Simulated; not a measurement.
Ta and In on the sites of bcc: ordering energies of Ta4In

These are results of DFT PBE, scalar-relativistic, plane waves, PAW, not measurements. Settings: cutoff 420 eV, Γ-centred meshes spaced at most about 0.3 Å⁻¹, and about 0.25 Å⁻¹ or finer for metals (2π included), Gaussian smearing. No spin polarisation.

These are static total energies at zero pressure. Each row is a relaxed arrangement of Ta and In on shared sites of the bcc type. The column n gives the unlike atoms among the 8 nearest shared sites, averaged over those sites; energies count from the lowest row.

| row | space group | source | atoms | n (of 8) | V (Å³/atom) | gap on mesh (eV) | ΔE (meV/atom) |
| --- | --- | --- | --- | --- | --- | --- | --- |
| 1 | Fmmm (No. 69) | invented | 5 | 1.60 | 18.95 | 0 | ? |
| 2 | I4/mmm (No. 139) | invented | 5 | 3.20 | 18.89 | 0 | 0 |
| 3 | I4/m (No. 87) | invented | 5 | 3.20 | 19.10 | 0 | 28 |
| 4 | R-3m (No. 166) | invented | 5 | 3.20 | 18.93 | 0 | 93 |

The cell of row 1:

```
Ta In
1.0
     0.00000    2.35536   11.71386
     1.71700    0.00000   11.71386
     1.71700    2.35536    0.00000
Ta In
4 1
Direct
  0.39538 0.39538 0.60462
  0.60462 0.60462 0.39538
  0.20091 0.20091 0.79909
  0.79909 0.79909 0.20091
  0.00000 0.00000 0.00000
```

Q: Estimate the missing energy, and say where the row ranks.

A: 16 meV/atom, above row 2 and below row 3. The count n alone doesn't order these rows. Rows 2 and 3 share n and still differ by 28 meV/atom, so farther pairs, strain or a change of electronic state count too. Row 1: Ta on its first site has 6 Ta at 2.84–2.91 Å, 2 In at 2.99 Å, 2 Ta at 3.26 Å, 2 In at 3.40 Å and 2 Ta at 3.43 Å; Ta on its second site has 8 Ta at 2.84–2.91 Å and 6 Ta at 3.26–3.43 Å; around In lie 4 In at 2.91 Å, 4 Ta at 2.99 Å, 4 Ta at 3.40 Å and 2 In at 3.43 Å.

The k mesh leaves some 4 meV/atom of noise in the energy of each metallic cell. Spin–orbit coupling, which can matter for Ta, is left out. Only small cells were tried. Some candidate types were left out of the draw beforehand, so a known form may be missing.
